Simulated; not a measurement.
Computed with DFT PBE, scalar-relativistic, plane waves, PAW. Settings: cutoff 420 eV, Γ-centred meshes spaced at most about 0.3 Å⁻¹, and about 0.25 Å⁻¹ or finer for metals (2π included), Gaussian smearing. No spin polarisation.

Each guess is relaxed in cell and atoms at zero pressure, on a coarse mesh first where it starts far from rest and then on a converged one. The steps can't lower the symmetry of the start, but it can rise. Energies are static (0 K, no zero-point motion).

Two unrelaxed guesses for In2SbAs:

A.

```cif
data_structure
_symmetry_space_group_name_H-M 'P-4m2'
_symmetry_Int_Tables_number 115
_cell_length_a 4.2027
_cell_length_b 4.2027
_cell_length_c 5.9436
_cell_angle_alpha 90.000
_cell_angle_beta 90.000
_cell_angle_gamma 90.000
_cell_volume 104.98
loop_
_atom_site_label
_atom_site_type_symbol
_atom_site_symmetry_multiplicity
_atom_site_Wyckoff_symbol
_atom_site_fract_x
_atom_site_fract_y
_atom_site_fract_z
_atom_site_occupancy
In1 In 2 g 0.50000 0.00000 0.75000 1
Sb1 Sb 1 d 0.00000 0.00000 0.50000 1
As1 As 1 b 0.50000 0.50000 0.00000 1
```

B.

```cif
data_structure
_symmetry_space_group_name_H-M 'P-6m2'
_symmetry_Int_Tables_number 187
_cell_length_a 4.4844
_cell_length_b 4.4844
_cell_length_c 7.3983
_cell_angle_alpha 90.000
_cell_angle_beta 90.000
_cell_angle_gamma 120.000
_cell_volume 128.84
loop_
_atom_site_label
_atom_site_type_symbol
_atom_site_symmetry_multiplicity
_atom_site_Wyckoff_symbol
_atom_site_fract_x
_atom_site_fract_y
_atom_site_fract_z
_atom_site_occupancy
In1 In 1 d 0.33333 0.66667 0.50000 1
In2 In 1 a 0.00000 0.00000 0.00000 1
Sb1 Sb 1 b 0.00000 0.00000 0.50000 1
As1 As 1 f 0.66667 0.33333 0.50000 1
```

Question: Do they relax into the same structure? If not, which is lower?

Answer: No. A ends lower, by 0.59 eV/atom. A: P-4m2 at 26.2 Å³/atom → P-4m2 at 33.0 Å³/atom; B: P-6m2 at 32.2 Å³/atom → P-6m2 at 36.5 Å³/atom. Counting As or Sb atoms around In (for each partner element, those within 1.25 times its shortest distance or 1.15 times the sum of covalent radii, where it is the nearest in units of that sum or under 1.3; a slash parts the counts of unlike sites), the end of A has In 4 and the end of B has In 2/6. End of A. Conventional cell: a = 4.533 Å, c = 6.417 Å. Around In lie 2 As at 2.72 Å and 2 Sb at 2.84 Å; Sb is surrounded by 4 In at 2.84 Å; As is surrounded by 4 In at 2.72 Å. End of B. Conventional cell: a = 5.334 Å, c = 5.929 Å. In on its first site has 3 As at 3.08 Å and 3 Sb at 3.08 Å; Sb has 5 In at 2.96–3.08 Å and 3 As at 3.08 Å; around As lie 3 In at 3.08 Å and 3 Sb at 3.08 Å; 1 more site not described.

Ends held by symmetry can be saddle points. These runs have no spin–orbit coupling, which can matter for Sb.
